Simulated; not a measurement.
An input and the part of its output that reports the observables at the nuclei.

The cell is an entry of the Crystallography Open Database (COD), relaxed with PBE at fixed cell and then changed (z stretched by 3 %, ions relaxed).

```yaml
crystal:
  lattice:
    - [0.0, 3.2391, 3.336273]
    - [3.2391, 0.0, 3.336273]
    - [3.2391, 3.2391, 0.0]
  atoms:
    - { symbol: In, position: [0.0, 0.0, 0.0] }
    - { symbol: Sb, position: [0.75, 0.75, 0.75] }
kpoints:
  mp_grid: { grid: [12, 12, 12] }
scf:
  occupations: { method: fermi_dirac, width: 0.05 }
hamiltonian:
  xc: pbe
  pseudopotentials: { kind: paw }
output:
  forces: true
  stress: true
  populations: true
  efg:
    quadrupole_moments_barn: { In: 0.772, Sb: -0.543 }
    contact_densities: true
relax:
  f_tol: 0.02
  max_steps: 60
```

```sh
dft run input.yaml --threads 1 --pin off --max-ram 3072MiB --backend cpu --events-out ev --progress --plain --runs-dir out
```

The run relaxes the ions first, and the block belongs to the relaxed positions.

Of the output, the block on the nuclei alone is shown; the set-up, the SCF iterations, energies, forces and stress are cut.

```
--- PAW observables at the nuclei: V_zz in 10²¹ V/m², potentials from the cell's mean, atoms counted from 1 ---
  atom   1  In V_zz =    -0.858041   η = 0.0000   by run symmetry: allowed   C_q = -16.0169 MHz
            electrostatic potential = -7936.287666 V   contact ρ = 1133024.613411 e/Å³
  atom   2  Sb V_zz =    +0.868719   η = 0.0000   by run symmetry: allowed   C_q = -11.4060 MHz
            electrostatic potential = -8407.253889 V   contact ρ = 1350072.623225 e/Å³
```

The relaxation (1 step) took 19 s of wall time (18 s of CPU time) and 0.62 GiB at its peak, on 1 thread of Intel Xeon Platinum 8375C CPU @ 2.90GHz (Ice Lake) (x86_64; 16 cores open to the job, memory cap 3.0 GiB, no GPU), a shared host with a load of 0.6 a core.

With no gap above 0.1 eV, as in a metal, the gradients can converge slowly in k. Without spin–orbit coupling (the program notes it for In and Sb) the gradients can shift by some per cent, and by up to a factor of two, as the program warns. With these PAW files V_zz is typically within 2 to 3 % of all-electron values, but misses above 10 % occur on Sb. Semilocal functionals make gaps too small and can close them, so the real compound need not be a metal.
